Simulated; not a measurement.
Molecular dynamics on a 2×2×1 supercell (16 atoms) of CdTe (NiAs type), relaxed with r2SCAN. Forces come from PBEsol in a PAW code: constant energy and volume (NVE), velocities drawn at 1000 K, steps of 1.5 fs. Computed, non-magnetic; the trajectory is short and the cell small, so nothing here is a converged average. The structure comes from a prototype and may be hypothetical.

```yaml
crystal:
  lattice:
    - [8.6299692748, 0.0, 0.0]
    - [-4.3149846374, 7.4737726259, 0.0]
    - [0.0, 0.0, 7.0705358994]
  atoms:
    - { symbol: Cd, position: [0.0, 0.0, 0.0] }
    - { symbol: Cd, position: [0.0, 0.0, 0.5] }
    - { symbol: Te, position: [0.1666666667, 0.3333333333, 0.25] }
    - { symbol: Te, position: [0.3333333333, 0.1666666667, 0.75] }
    - { symbol: Cd, position: [0.0, 0.5, 0.0] }
    - { symbol: Cd, position: [0.0, 0.5, 0.5] }
    - { symbol: Te, position: [0.1666666667, 0.8333333333, 0.25] }
    - { symbol: Te, position: [0.3333333333, 0.6666666667, 0.75] }
    - { symbol: Cd, position: [0.5, 0.0, 0.0] }
    - { symbol: Cd, position: [0.5, 0.0, 0.5] }
    - { symbol: Te, position: [0.6666666667, 0.3333333333, 0.25] }
    - { symbol: Te, position: [0.8333333333, 0.1666666667, 0.75] }
    - { symbol: Cd, position: [0.5, 0.5, 0.0] }
    - { symbol: Cd, position: [0.5, 0.5, 0.5] }
    - { symbol: Te, position: [0.6666666667, 0.8333333333, 0.25] }
    - { symbol: Te, position: [0.8333333333, 0.6666666667, 0.75] }
kpoints:
  mp_grid: { grid: [3, 3, 2] }
hamiltonian:
  xc: pbesol
scf:
  occupations: { method: fermi_dirac, width: 0.086 }
md:
  ensemble: nve
  temperature: 1000
  timestep: 1.5
  n_steps: 40
  initial_velocities: maxwell_boltzmann
  seed: 8465
```

Run as `dft run input.yaml --threads 4 --pin off --max-ram 3686MiB --backend cpu --events-out ev --progress --plain --runs-dir out`. It ended after 7.6 min on 4 threads of Intel(R) Xeon(R) Processor @ 2.70GHz, on a shared host; peak host memory 2.3 GiB.

```csv
step,t (fs),T (K),free energy F from step 0 (meV/atom),kinetic energy (meV/atom),largest force (eV/Å)
0,0,1000,0.0,121.2,0.00
1,1.5,999,0.1,121.1,0.04
2,3,998,0.3,120.9,0.09
3,4.5,994,0.7,120.5,0.13
4,6,990,1.2,120.0,0.18
5,7.5,985,1.9,119.3,0.22
6,9,978,2.7,118.5,0.27
7,10.5,970,3.6,117.5,0.32
8,12,961,4.8,116.4,0.37
9,13.5,950,6.0,115.2,0.42
10,15,939,7.4,113.8,0.47
11,16.5,926,8.9,112.2,0.52
12,18,913,10.6,110.6,0.58
13,19.5,898,12.4,108.8,0.63
14,21,882,14.3,106.9,0.68
15,22.5,865,16.4,104.8,0.74
16,24,847,18.5,102.7,0.79
17,25.5,829,20.8,100.4,0.85
18,27,809,23.1,98.1,0.90
19,28.5,789,25.6,95.6,0.96
20,30,768,28.1,93.1,1.01
21,31.5,747,30.7,90.5,1.07
22,33,725,33.4,87.8,1.12
23,34.5,702,36.1,85.1,1.17
24,36,679,38.9,82.3,1.23
25,37.5,656,41.7,79.5,1.28
26,39,633,44.5,76.7,1.33
27,40.5,609,47.4,73.8,1.37
28,42,585,50.2,70.9,1.42
29,43.5,562,53.1,68.1,1.46
30,45,539,55.9,65.3,1.51
31,46.5,515,58.7,62.5,1.54
```

The temperature goes from 1000 K to 515 K in 46.5 fs. The atoms start on their lattice sites with kinetic energy alone, so much of it first passes into potential energy. The conserved energy stays within 0.01 meV an atom. By the last step the atoms have moved 0.19 Å in the root mean square, the drift of the whole cell taken out, 0.28 Å at most. The job's limit cut the run after 31 of 40 steps.

Positions (Å) and forces (eV/Å) at step 31:
```
Cd   0.124   0.048   0.242    -0.329  -0.319  -1.418
Cd  -0.159   0.098   3.512     0.143  -0.525   0.704
Te  -0.120   2.310   1.811     0.444   1.466  -0.198
Te   2.133   1.337   5.206     0.075  -0.205   0.529
Cd  -2.091   3.872   0.060    -0.208  -0.195  -0.444
Cd  -2.110   3.737   3.314    -0.322   0.032   0.747
Te  -2.246   6.346   1.876     0.308  -0.633  -0.297
Te   0.023   4.964   5.349    -0.033  -0.356  -0.380
Cd   4.389  -0.250  -0.091     0.049   0.633  -0.069
Cd   4.100  -0.052   3.433     0.670   0.203   0.530
Te   4.262   2.477   1.955     0.251  -0.049  -0.666
Te   6.624   1.247   5.304    -0.655   0.224   0.414
Cd   2.282   3.606   0.039     0.059   0.199  -0.241
Cd   2.162   3.721   3.409    -0.123   0.229   0.258
Te   2.182   6.288   1.709    -0.483  -0.578   0.208
Te   4.341   5.075   5.267     0.152  -0.127   0.323
```
